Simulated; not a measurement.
Structure: a free-standing honeycomb monolayer of InSb, at its r2SCAN minimum. The sheet's in-plane cell has a = 4.630 Å, b = 4.630 Å (γ = 120.0°), and its outermost atoms lie 0.72 Å apart along the normal. Around In lie 3 Sb at 2.77 Å; around Sb lie 3 In at 2.77 Å.

```xyz
2
Lattice="4.6304 0.0000 0.0000 -2.3152 4.0101 0.0000 0.0000 0.0000 24.6000" Properties=species:S:1:pos:R:3 pbc="T T F"
In    0.0000    2.6734    7.8404
Sb    2.3152    1.3367    8.5596
```
The sheet repeats along a and b alone.

The questions ask for values computed with a PAW code on this geometry. No magnetic order. The prototype was imposed, so other structures may be more stable.

Given (6×6×1 mesh): With PBE the gap is 0.75 eV and direct, at Γ.

Question: How does the gap change from PBE to PBE+SOC (6×6×1)?

Answer: With PBE+SOC the gap is 0.53 eV and direct, at Γ. The gap differs by -0.22 eV from PBE's.

Question: How does the gap change from PBE to PBE0 (6×6×1)?

Answer: The PBE0 gap is indirect, 1.95 eV (K to Γ), below the direct gap of 1.97 eV at Γ. Least and direct gap differ so little that the kind isn't settled. The gap differs by +1.20 eV from PBE's.

Question: How does the gap change from PBE to Hartree-Fock (6×6×1)?

Answer: With Hartree-Fock the valence top lies at K and the conduction bottom at Γ, 6.31 eV higher; the smallest vertical gap, at Γ, is 6.32 eV. Least and direct gap differ so little that the kind isn't settled. The gap differs by +5.56 eV from PBE's.

Only the levels marked +SOC include spin-orbit coupling.

Cost: 6 timed runs behind this (inputs of 2 atoms) took 5 to 66 s of wall time each (median 21 s), on 2 threads of AMD EPYC 7R13 (Zen 3), plus one NVIDIA H100 GPU for 5 of the runs. Of these: PBE band structure, 5.6 s on 2 threads; PBE0 single point, 33 s on one NVIDIA H100 GPU, with 2 threads. The times give a sense of scale, and aren't a controlled comparison. The hosts were shared, and the program was a development build.
